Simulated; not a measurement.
Settings compared: CdInO$_{2}$

input.yaml:

```yaml
crystal:
  lattice:
    - [2.949353, 1.716023, 0.0]
    - [2.949353, -1.716023, 0.0]
    - [0.128463, 0.0, -5.840624]
  atoms:
    - { symbol: Cd, position: [0.0, 0.0, 0.0] }
    - { symbol: In, position: [0.5, 0.5, 0.5] }
    - { symbol: O, position: [0.3343, 0.3343, 0.2067] }
    - { symbol: O, position: [0.6657, 0.6657, 0.7933] }
  symmetry: { tolerance: 0.0003 }
kpoints:
  mp_grid: { grid: [6, 6, 3], shift: [0, 0, 0] }
magnetization:
  spin_polarized: false
scf:
  occupations: { method: fermi_dirac, width: 0.0724 }
hamiltonian:
  pseudopotentials: { kind: paw }
  xc: pbe
basis:
  ecutwfc: 420
output:
  forces: true
  stress: true
  eigenvalues: true
```

The command:

```bash
dft run input.yaml --threads 1 --pin off --max-ram 2560MiB --backend cpu --events-out ev --progress --plain --runs-dir out
```

Origin of the cell: a known structure type with other elements, at an estimated volume, so it need not be a known compound.

Output of this run (shortened):

```
SCF iter   1: F=—  HF=-14985.160156 eV  Δρ=4.57e-3  dr2=5.77e-3
SCF iter   2: F=—  HF=-14985.160120 eV  Δρ=2.23e-3  dr2=1.39e-3
SCF iter   3: F=—  HF=-14985.159896 eV  Δρ=2.75e-4  dr2=4.72e-5
SCF iter   4: F=—  HF=-14985.159904 eV  Δρ=1.07e-4  dr2=7.02e-6
SCF iter   5: F=—  HF=-14985.159905 eV  Δρ=2.21e-5  dr2=5.44e-7
SCF iter   6: F=-14985.159905 eV  HF=-14985.159905 eV  Δρ=8.16e-6  dr2=7.60e-8
SCF 1 converged in 6 iterations: F = -14985.159905 eV  dr2 = 7.60e-8
SCF converged after 6 iterations
Free energy (F): -14985.159905 eV
Harris-Foulkes:  -14985.159905 eV  (|F-HF|=3.93e-8)
Internal energy: -14985.136638 eV  (E = F + TS)
E sigma→0 (E₀):  -14985.148271 eV
Entropy (-TS):   -0.023267 eV (-5.817 meV/atom)
Fermi energy:    11.939713 eV
--- Per-component energies (eV) ---
  E_band       = -407.353461
  E_kinetic    = 1099.124532
  E_local      = -5052.081208  (includes V_loc(G=0)·N_el)
  E_nonlocal   = 501.159470
  E_hartree    = 2236.081949
  E_xc         = -539.212355
  E_vxc        = -508.814786  (∫ρ·V_xc dr)
  E_paw        = -8556.912932  (= ΣΔE_a)
  E_vpaw       = -918.907747  (= ΣTr[D̂ρ^β])
  E_aug_tail   = 0.004756  (compensation charges beyond the density's cutoff)
  E_ewald      = -4673.300849
  E_smearing   = -0.023267  (= −TS)
  Σ components = -14985.159905   (vs F -14985.159905, Δ=0.00e0)
--- Forces (eV/Å), atoms counted from 1 ---
  atom   1  Cd     0.000000     0.000000     0.000000
  atom   2  In     0.000000     0.000000     0.000000
  atom   3  O     -0.737629     0.000000     0.677098
  atom   4  O      0.737629     0.000000    -0.677098
  max |Σ_I F_I| component: 0.00e0 eV/Å
--- Stress (GPa, compression-positive) ---
        8.485552       0.000000      -6.561172
        0.000000       6.674384       0.000000
       -6.561169       0.000000      17.467248
  P = ⅓ Tr σ = 10.8757 GPa (108.757 kbar)
```

The same input was run again with these changes:

1. `kpoints.mp_grid.grid` [6, 6, 3] → [3, 3, 2]; `scf.eigensolver.kind` default → davidson; `hamiltonian.dispersion` default → d4
2. `scf.mixing.preconditioner` default → ldos
3. `scf.occupations.width` 0.0724 → 0.001; `scf.n_extra_bands` default → 8
4. `kpoints.mp_grid.grid` [6, 6, 3] → [2, 2, 1]; `hamiltonian.pseudopotentials` { kind: paw } → { kind: nc }; `hamiltonian.dispersion` default → d3bjatm

```tsv
run	end	SCF iterations	P (GPa)	max force component (eV/Å)	moment (μB)	ΔE(σ→0) (meV/atom)
base	converged	6	10.88	0.738	–	0
1	converged	7	8.46	0.764	–	–
2	converged	7	10.88	0.738	–	0.00
3	converged	6	10.84	0.743	–	-0.16
4	converged	9	5.30	0.944	–	–
```

Energies are compared only where functional, datasets, charge and starting cell are the same.

Not properties of the system: run 1 (too coarse or loose: `kpoints.mp_grid.grid` = [3, 3, 2]), run 4 (too coarse or loose: `kpoints.mp_grid.grid` = [2, 2, 1]).

Caveats of the base run: no moments, though an odd count or open d shells may carry them; the k mesh is coarse if the cell is a metal.

Run 4: the cutoff lies below the datasets' advice.

Time of the base run: 2.1 s of wall time on 1 CPU thread(s) of a shared host, from the program's own first density.
